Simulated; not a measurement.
Computed with DFT PBE, scalar-relativistic, plane waves, PAW. All cells share a 420 eV cutoff and Γ-centred k meshes spaced at most about 0.3 Å⁻¹ (about 0.25 or finer for metals, 2π included). No spin polarisation.

Temperature and zero-point effects are left out.

Compare these two cells of In₅O, each relaxed at this level.

A.

```
In O
1.0
     0.00000    4.29155    4.29155
     4.29155    0.00000    4.29155
     4.29155    4.29155    0.00000
In O
5 1
Direct
  0.62540 0.62540 0.62540
  0.12379 0.62540 0.62540
  0.62540 0.62540 0.12379
  0.62540 0.12379 0.62540
  0.25000 0.25000 0.25000
  0.00000 0.00000 0.00000
```

B.

```
In O
1.0
     3.39854    1.96215    3.63304
    -3.39854    1.96215    3.63304
     0.00000   -3.92430    3.63304
In O
5 1
Direct
  0.50000 0.00000 0.50000
  0.50000 0.50000 0.00000
  0.00000 0.50000 0.50000
  0.87181 0.87181 0.87181
  0.12819 0.12819 0.12819
  0.50000 0.50000 0.50000
```

Problem. Which is lower in energy, and by how much?

Solution. B is lower, by 0.41 eV/atom. A has space group F-43m (No. 216), 26.3 Å³/atom and no gap on its mesh; B has space group R-3m (No. 166), 24.2 Å³/atom and no gap. Counting In atoms around O (those within 1.25 times the shortest such distance or 1.15 times the sum of covalent radii, 1.27 where that leaves under three; the shortest distance is added where it exceeds 1.18 times the sum of covalent radii), A has O 16 from 3.6 Å and B has O 6 from 2.7 Å. The denser one is the lower, and pressure would at first widen the difference. Both come from invented guesses.

O stands nearly free of neighbours here, and without spin polarisation the energy of such atoms comes out too high. Cells relaxed within their symmetry can be saddle points.
